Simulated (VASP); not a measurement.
Runs of VASP 6.6.1 on IrS. Symmetry: Fm-3m, No. 225, cubic system. The conventional cell has a = 5.344 Å, b = 5.344 Å, c = 5.344 Å, α = 90.00°, β = 90.00°, γ = 90.00°. Ir (site symmetry m-3m) is surrounded by 6 S at 2.67 Å. S (site symmetry m-3m) is surrounded by 6 Ir at 2.67 Å. The cell was built by a generator and needn't be a form met in nature.

```csv
task,level,potentials or basis,k mesh,cutoff (eV),screening parameter,grid for exact exchange (PRECFOCK),mesh quality,gap on the mesh (eV),pressure (GPa)
single point,"HSE(alpha, omega)","VASP PAW PBE potentials, release 64 (Ir, S)",5 × 5 × 5,520,0.3,Fast,coarse,none,-26.2
single point,"HSE(alpha, omega)","VASP PAW PBE potentials, release 64 (Ir, S)",5 × 5 × 5,520,0.2,Fast,coarse,none,-26.6
single point,"HSE(alpha, omega)","VASP PAW PBE potentials, release 64 (Ir, S)",5 × 5 × 5,520,0.15,Fast,coarse,none,-26.8
single point,"HSE(alpha, omega)","VASP PAW PBE potentials, release 64 (Ir, S)",5 × 5 × 5,520,0.1,Fast,coarse,none,(b)
single point,"HSE(alpha, omega)","VASP PAW PBE potentials, release 64 (Ir, S)",5 × 5 × 5,520,0.6,Fast,coarse,none,-25.1
single point,"HSE(alpha, omega)","VASP PAW PBE potentials, release 64 (Ir, S)",5 × 5 × 5,520,0.4,Fast,coarse,none,(a)
```

Alike in all rows: no spin polarisation; cell as given; smearing fermi-dirac 0.05 eV.

Estimate the missing entries.

(a) -25.8; (b) -27.2.

Caveats: all runs use coarse meshes; the PAW data sets were made with another functional, which shifts forces and pressure a little.

A k mesh can miss the band edges, and the runs leave out spin-orbit coupling on Ir.

A gap of «none» marks a metal or a gap under the smearing width.

Time and hardware: 6 timed runs behind this (HSE(alpha single point; inputs of 2 atoms) needed 4.7 to 12 min of wall time each (median 6.5 min), on one MPI rank of Intel Xeon Platinum 8259CL (Skylake/Cascade Lake). Launch command: `mpirun -np 1 vasp_std > vasp.out`. The hosts were shared, so the times are rough.
